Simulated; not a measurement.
Theory: DFT PBE, scalar-relativistic, plane waves, PAW. Settings: cutoff 420 eV, Γ-centred meshes spaced at most about 0.3 Å⁻¹, and about 0.25 Å⁻¹ or finer for metals (2π included), Gaussian smearing. No spin polarisation.

Temperature and zero-point effects are left out.

Task: Order these relaxed structures of Be₃GeF₂ by energy, lowest first, with the energy over the lowest of them.
1.

```
Be Ge F
1.0
     3.60180    0.00000    0.00000
     0.00000    3.60180    0.00000
     0.00000    0.00000    5.12848
Be Ge F
3 1 2
Direct
  0.50000 0.50000 0.50000
  0.00000 0.00000 0.50000
  0.50000 0.50000 0.00000
  0.00000 0.00000 0.00000
  0.50000 0.00000 0.50000
  0.00000 0.50000 0.50000
```

2.

```
Be Ge F
1.0
     4.06609    0.00000    0.00000
    -2.03305    3.52134    0.00000
     0.00000    0.00000    4.90421
Be Ge F
3 1 2
Direct
  0.33333 0.66667 0.41033
  0.66667 0.33333 0.58967
  0.00000 0.00000 0.50000
  0.00000 0.00000 0.00000
  0.33333 0.66667 0.08973
  0.66667 0.33333 0.91027
```

Result: 2 (0 meV/atom), 1 (252 meV/atom). Forms: cell 2 P-3m1; cell 1 P4/mmm. Both come from invented guesses.

Cells relaxed within their symmetry can be saddle points. Some candidate types were left out of the draw beforehand, so a known form may be missing.
